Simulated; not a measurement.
Method: DFT PBE, scalar-relativistic, plane waves, PAW. All cells share a 420 eV cutoff and Γ-centred k meshes spaced about 0.3 Å⁻¹ or finer (0.25 for metals, 2π included). No spin polarisation.

Temperature and zero-point effects are left out.

Two relaxed structures of Zr2Zn2N:

A.

```cif
data_structure
_symmetry_space_group_name_H-M 'P4mm'
_symmetry_Int_Tables_number 99
_cell_length_a 3.1480
_cell_length_b 3.1480
_cell_length_c 7.9718
_cell_angle_alpha 90.000
_cell_angle_beta 90.000
_cell_angle_gamma 90.000
_cell_volume 79.00
loop_
_atom_site_label
_atom_site_type_symbol
_atom_site_symmetry_multiplicity
_atom_site_Wyckoff_symbol
_atom_site_fract_x
_atom_site_fract_y
_atom_site_fract_z
_atom_site_occupancy
Zr1 Zr 1 a 0.00000 0.00000 0.98930 1
Zr2 Zr 1 b 0.50000 0.50000 0.29560 1
Zn1 Zn 1 b 0.50000 0.50000 0.72270 1
Zn2 Zn 1 a 0.00000 0.00000 0.54837 1
N1 N 1 b 0.50000 0.50000 0.00403 1
```

B.

```cif
data_structure
_symmetry_space_group_name_H-M 'P6_3/mmc'
_symmetry_Int_Tables_number 194
_cell_length_a 3.2289
_cell_length_b 3.2289
_cell_length_c 19.3005
_cell_angle_alpha 90.000
_cell_angle_beta 90.000
_cell_angle_gamma 120.000
_cell_volume 174.26
loop_
_atom_site_label
_atom_site_type_symbol
_atom_site_symmetry_multiplicity
_atom_site_Wyckoff_symbol
_atom_site_fract_x
_atom_site_fract_y
_atom_site_fract_z
_atom_site_occupancy
Zr1 Zr 4 f 0.66667 0.33333 0.93422 1
Zn1 Zn 4 f 0.33333 0.66667 0.81644 1
N1 N 2 a 0.00000 0.00000 0.00000 1
```

**Question.** Which is lower in energy, and by how much?

**Answer.** B is lower, by 30 meV/atom. A has space group P4mm (No. 99), 15.8 Å³/atom and no gap on its mesh; B has space group P6_3/mmc (No. 194), 17.4 Å³/atom and no gap. Counting Zn or Zr atoms around N (for each partner element, those within 1.25 times its shortest distance or 1.15 times the sum of covalent radii, where it is the nearest in units of that sum or under 1.3; a plus sign parts groups by distance over the sum of covalent radii), A has N 5+1 and B has N 6. The lower one is the more open, so pressure narrows the difference. In A, around Zr on its first site lie 4 N at 2.23 Å, 4 Zn at 3.08 Å, 8 Zr at 3.15–3.30 Å and 1 Zn at 3.52 Å; around Zn on its first site lie 1 N at 2.24 Å, 4 Zn at 2.62 Å and 4 Zr at 3.08 Å; N has 5 Zr at 2.23–2.32 Å and 1 Zn at 2.24 Å; 2 more sites not described. In B, Zr has 3 N at 2.26 Å, 3 Zn at 2.94 Å and 9 Zr at 3.15–3.23 Å; Zn has 1 Zn at 2.56 Å, 3 Zr at 2.94 Å and 6 Zn at 3.23 Å; N is surrounded by 6 Zr at 2.26 Å. Both come from trial cells of a structure search, whose lowest cell (P-3m1, 16.4 Å³/atom) lies 115 meV/atom below the lower of the two.

Trial moments fell under 0.15 μB along the way in P4mm and P6_3/mmc; another start might hold them. Cells relaxed within their symmetry can be saddle points. Some structure types and database cells were kept out of the candidates from the start, so a known form may be missing.

Wall-clock times with 5 to 10 atoms in the input, where recorded: PBE single point (2 runs), 9.4 to 10 s each; PBE cell relaxation (3 runs), 35 to 64 s each. They ran on one thread of Intel Xeon 6975P-C (Granite Rapids). Launch command: `dft run input.yaml --threads 1 --pin off --max-ram 2560MiB --backend cpu --events-out ev --progress --plain --runs-dir out`. The times give a sense of scale, and aren't a controlled comparison. The hosts were shared with other jobs. The program was a development build.
